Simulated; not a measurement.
The elements of this relaxed trial crystal are hidden behind letters.

```
lattice vectors (Å)
   4.5289    0.0000    0.0000
   0.0000    4.5289    0.0000
   0.0000    0.0000    4.5289
fractional positions
X 0.0000 0.0000 0.0000
Z 0.5000 0.0000 0.5000
Z 0.0000 0.5000 0.5000
Z 0.5000 0.5000 0.0000
Q 0.7373 0.2627 0.7373
Q 0.2627 0.7373 0.7373
Q 0.2627 0.2627 0.2627
Q 0.7373 0.7373 0.2627
```

Theory: DFT PBE, scalar-relativistic, plane waves, PAW. Settings of the last relaxation (8-atom cell): 420 eV, 6×6×6 k points, Gaussian smearing of 0.02 eV, no spin polarisation.

* Space group: P-43m (No. 215)
* Conventional cell: a = 4.529 Å
* Volume per atom: 11.61 Å³
* Density: 3.25 g/cm³
* Formation energy: −1.328 eV/atom
* Gap on the 6×6×6 mesh of the 8-atom cell: 3.26 eV

Energies are uncorrected and count from the elements' standard states at the same level.

Question: X is a d-block element of period 4, Z is a p-block element of period 3 and Q is a p-block element of period 2. Which elements are they?

Answer: X = Sc, Z = Al, Q = N, so the formula is ScAl3N4. Density times volume gives a mean mass of 3.25 × 11.61/1.6605 = 22.7 u per atom, and this set has 22.7 u. Sc is surrounded by 4 N at 2.06 Å; Al has 4 N at 1.93 Å; around N lie 3 Al at 1.93 Å and 1 Sc at 2.06 Å. Other sets within the hints have nearly the same mass, so mass alone doesn't settle it; this one was computed.

Kohn–Sham gaps at this level usually fall short of measured ones. A structure relaxed within its symmetry needn't be a true minimum. Another cell of the same search, in Pmn2_1, lies 72 meV/atom lower, so this cell isn't the stable form at this level.

Time and hardware: 3 of the runs behind this (PBE cell relaxation; inputs of 8 to 16 atoms) took 4.3 to 71 s of wall time each, on one thread of Intel Xeon 6975P-C (Granite Rapids). Launch command: `dft run input.yaml --threads 1 --pin off --max-ram 2560MiB --backend cpu --events-out ev --progress --plain --runs-dir out`. The hosts were shared, and the program was a development build.
